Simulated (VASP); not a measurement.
A run of VASP 6.6.1:

File INCAR:

```
SYSTEM = SnS
AGGAC = 0.0
ALGO = Fast
EDIFF = 1E-6
EDIFFG = -0.005
ENCUT = 600
GGA = ML
IBRION = 2
ISIF = 3
ISMEAR = -1
LASPH = .True.
LCHARG = .False.
LREAL = .False.
LUSE_VDW = .True.
LWAVE = .False.
NELM = 60
NSW = 40
PREC = Accurate
SIGMA = 0.05
ZAB_VDW = -1.8867
```

KPOINTS

```
k-points
0
Gamma
  7 7 7
  0 0 0
```

POSCAR

```
SnS
1.0
    3.6631762100      0.0000000000      0.0000000000
    0.0000000000      3.6631762100      0.0000000000
    0.0000000000      0.0000000000      3.6631762100
Sn S
1 1
Direct
    0.0000000000      0.0000000000      0.0000000000
    0.5000000000      0.5000000000      0.5000000000
```

Potentials or basis: VASP PAW PBE potentials, release 64 (Sn_d, S).

Command:

```bash
$ cat potpaw_PBE.64/Sn_d/POTCAR potpaw_PBE.64/S/POTCAR > POTCAR
$ mpirun -np 1 vasp_std > vasp.out
```

Hardware: 1 thread of AMD EPYC 7571 (shared host).

Estimate the wall time of this run.

It took 2.2 min on 1 thread of AMD EPYC 7571, on a shared host, peak memory 0.32 GiB. Counts: scf iterations 24, k points 20, ion steps 2.
